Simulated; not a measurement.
Method: DFT PBE, scalar-relativistic, plane waves, PAW. Settings: cutoff 420 eV, Γ-centred meshes spaced at most about 0.3 Å⁻¹, and about 0.25 Å⁻¹ or finer for metals (2π included), Gaussian smearing. No spin polarisation.

Each guess is relaxed in cell and atoms at zero pressure, on a coarse mesh first where it starts far from rest and then on a converged one. The steps can't lower the symmetry of the start, but it can rise. Energies are static (0 K, no zero-point motion).

Two unrelaxed guesses for MgBe2Te3:

A.

```yaml
crystal:
  lattice:
    - [5.24622, 0.00000, 0.00000]
    - [-2.62311, 4.54336, 0.00000]
    - [0.00000, 0.00000, 6.25669]
  atoms:
    - { symbol: Mg, position: [0.00000, 0.00000, 0.50000] }
    - { symbol: Be, position: [0.33333, 0.66667, 0.23351] }
    - { symbol: Be, position: [0.66667, 0.33333, 0.76649] }
    - { symbol: Te, position: [0.33333, 0.66667, 0.72830] }
    - { symbol: Te, position: [0.66667, 0.33333, 0.27170] }
    - { symbol: Te, position: [0.00000, 0.00000, 0.00000] }
```

B.

```yaml
crystal:
  lattice:
    - [6.36240, 0.00000, 0.00000]
    - [-3.18120, 5.51000, 0.00000]
    - [0.00000, 0.00000, 3.73988]
  atoms:
    - { symbol: Mg, position: [0.00000, 0.00000, 0.50000] }
    - { symbol: Be, position: [0.33333, 0.66667, 0.50000] }
    - { symbol: Be, position: [0.66667, 0.33333, 0.50000] }
    - { symbol: Te, position: [0.00000, 0.50000, 0.00000] }
    - { symbol: Te, position: [0.50000, 0.00000, 0.00000] }
    - { symbol: Te, position: [0.50000, 0.50000, 0.00000] }
```

Question: Where do they end, and which end is lower?

Answer: A ends lower, by 0.53 eV/atom. A: P-3m1 at 24.9 Å³/atom → P-3m1 at 25.4 Å³/atom; B: P6/mmm at 21.9 Å³/atom → P6/mmm at 25.3 Å³/atom. Counting Te atoms around Be and Mg (those within 1.25 times the shortest such distance or 1.15 times the sum of covalent radii; a plus sign parts nearer from farther groups; the shortest distance is added where it is long for a bond), the end of A has Mg 6, Be 1+3 and the end of B has Mg 12 from 4.0 Å, Be 6. End of A. Conventional cell: a = 4.170 Å, c = 10.116 Å. Around Mg lie 6 Te at 2.90 Å; Be is surrounded by 1 Te at 2.26 Å and 3 Te at 2.68 Å; around Te on a site of symmetry 3m lie 1 Be at 2.26 Å and 3 Mg at 2.90 Å; 1 more site not described. End of B. Conventional cell: a = 7.385 Å, c = 3.217 Å. Around Mg lie 2 Mg at 3.22 Å; Be has 6 Te at 2.67 Å and 2 Be at 3.22 Å; around Te lie 4 Be at 2.67 Å.

Cells without such a test can be saddle points. Shaken at random and relaxed again, the end of A falls into a cell with space group Cm (No. 8), 279 meV/atom lower and the lowest form computed, so it is a saddle point or a shallow minimum. These runs have no spin–orbit coupling, which can matter for Te. Some types were kept out of the candidates beforehand, so the set may lack a known form.
